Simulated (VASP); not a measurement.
# P₂: screened Coulomb integrals of an active space by constrained RPA

P₂, molecule in box, 2 atoms in the cell. PBE, constrained RPA for the effective Coulomb interaction; PAW potentials P_GW (PBE set).

| Bond length | Target states | Screened Coulomb integral, mean over all pairs of target states (eV) | Bare Coulomb integral, mean over all pairs (eV) | Time (s) |
|---|---|---|---|---|
| 1.704 Å, 0.90 times the bond of the free molecule (measured, or relaxed with PBE0-D4) | HOMO to LUMO+1 | 6.35 | 9.16 | 15 |
| 1.893 Å, 1.00 times the bond of the free molecule (measured, or relaxed with PBE0-D4) | HOMO-1 to LUMO+1 | 6.32 | 9.28 | 16 |
| 2.177 Å, 1.15 times the bond of the free molecule (measured, or relaxed with PBE0-D4) | HOMO-1 to LUMO+1 | 5.86 | 8.95 | 16 |
| 2.461 Å, 1.30 times the bond of the free molecule (measured, or relaxed with PBE0-D4) | HOMO-1 to LUMO+1 | 5.48 | 8.67 | 18 |
| 2.840 Å, 1.50 times the bond of the free molecule (measured, or relaxed with PBE0-D4) | HOMO-1 to LUMO+1 | 5.13 | 8.33 | 19 |
| 3.408 Å, 1.80 times the bond of the free molecule (measured, or relaxed with PBE0-D4) | HOMO-1 to LUMO+1 | 4.83 | 7.92 | 22 |

Limits: row 1: bands 6 and 7 have equal energies, and equal levels are mixed arbitrarily, so single integrals with them aren't fixed; the molecule sits in a small periodic box, whose images bear on all the integrals, and no larger one was tried; rows 2, 3, 4, 5, 6: bands 4 and 5 have equal energies; bands 6 and 7 have equal energies, and equal levels are mixed arbitrarily, so single integrals with them aren't fixed.

## Input of the first row

INCAR.step1:
```
ALGO = Normal
EDIFF = 1E-7
ENCUT = 350
GGA = PE
ISMEAR = -1
LASPH = T
LCHARG = F
LWAVE = T
NELM = 150
PREC = Accurate
SIGMA = 0.02
```

INCAR.step2, as INCAR.step1 but for:
```
- ALGO = Normal
- NELM = 150
+ ALGO = Exact
+ LOPTICS = T
+ NBANDS = 125
+ NELM = 1
```

INCAR.step3:
```
ALGO = CRPA
ENCUT = 350
ENCUTGW = 90
GGA = PE
ISMEAR = -1
LASPH = T
LCHARG = F
LOCALIZED_BASIS = BLOCH
LWAVE = F
NBANDS = 128
NCRPA_BANDS = 5 6 7
NTARGET_STATES = 5 6 7
PREC = Accurate
PRECFOCK = Fast
SIGMA = 0.02
```

KPOINTS:
```
k-points
0
Gamma
  1 1 1
```

POSCAR:
```
P
1.0
    5.5000000000      0.0000000000      0.0000000000
    0.0000000000      5.5000000000      0.0000000000
    0.0000000000      0.0000000000      7.2000000000
P
2
Direct
    0.5000000000      0.5000000000      0.3816624900
    0.5000000000      0.5000000000      0.6183375000
```

Commands (each step's output is kept before the next begins):
```
cat potpaw_PBE.64/P_GW/POTCAR > POTCAR
cp INCAR.step1 INCAR
mpirun -np 4 vasp_std > vasp.out
cp INCAR.step2 INCAR
mpirun -np 4 vasp_std > vasp.out
cp INCAR.step3 INCAR
mpirun -np 4 vasp_std > vasp.out
```

VASP 6.6.1 took 15 s on 4 cores (Intel Xeon Platinum 8559C (Emerald Rapids)), a shared host.
